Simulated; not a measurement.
Free-standing sheet of LaSb, relaxed with PBE+D3(BJ):

```
La Sb
1.0
     5.29342    0.00000    0.00000
    -2.64671    4.58423    0.00000
     0.00000    0.00000   28.00000
La Sb
1 1
Direct
  0.33333 0.66667 0.50017
  0.66667 0.33333 0.49983
```

All runs: unnamed code, plane waves and PAW. First level: PBE+D3(BJ), scalar-relativistic. Plane waves to 420 eV, a k mesh through Γ of 6×6×1 on the computed 2-atom cell and Gaussian smearing (0.02 eV); no spin polarisation. The sheet is isolated along c (Coulomb cut-off).

```yaml
Band_gap_on_the_sampled_k_points: 1.41 eV
Least_direct_gap: 1.55 eV
Ionisation_potential_from_the_Kohn-Sham_band_edge: 4.01 eV (top face), 4.04 eV (bottom face)
Electron_affinity_from_the_Kohn-Sham_band_edge: 2.60 eV (top face), 2.63 eV (bottom face)
```

(1) What does PBE+D3(BJ) with spin-orbit coupling give at the same atoms (6×6×1 mesh, 420 eV)?

Empty f levels come out too low without a Hubbard U and can form the conduction band's edge or flat bands above it. The sheet is a generated trial structure of the honeycomb type, which may not exist.

Answers

(1) Band gap on the sampled k points 1.37 eV; least direct gap 1.46 eV; ionisation potential from the Kohn-Sham band edge 3.98 eV (top face), 4.01 eV (bottom face); electron affinity from the Kohn-Sham band edge 2.60 eV (top face), 2.63 eV (bottom face).

Spin-orbit coupling narrows the gap by 0.03 eV: against the vacuum the valence top moves by +0.03 eV and the conduction bottom by 0.00 eV.

Wall-clock times with 2 atoms in the input: PBE+D3(BJ) single point, 8.2 s; PBE+D3(BJ) single point with spin-orbit coupling, 23 s. They ran on 8 threads of Intel Xeon 6975P-C (Granite Rapids). Launch command: `dft run input.yaml --threads 8 --pin off --max-ram 14336MiB --backend cpu --events-out ev --progress --plain --runs-dir out`. This isn't a like-for-like benchmark. The hosts were shared, so the times are rough. The program was a development build.
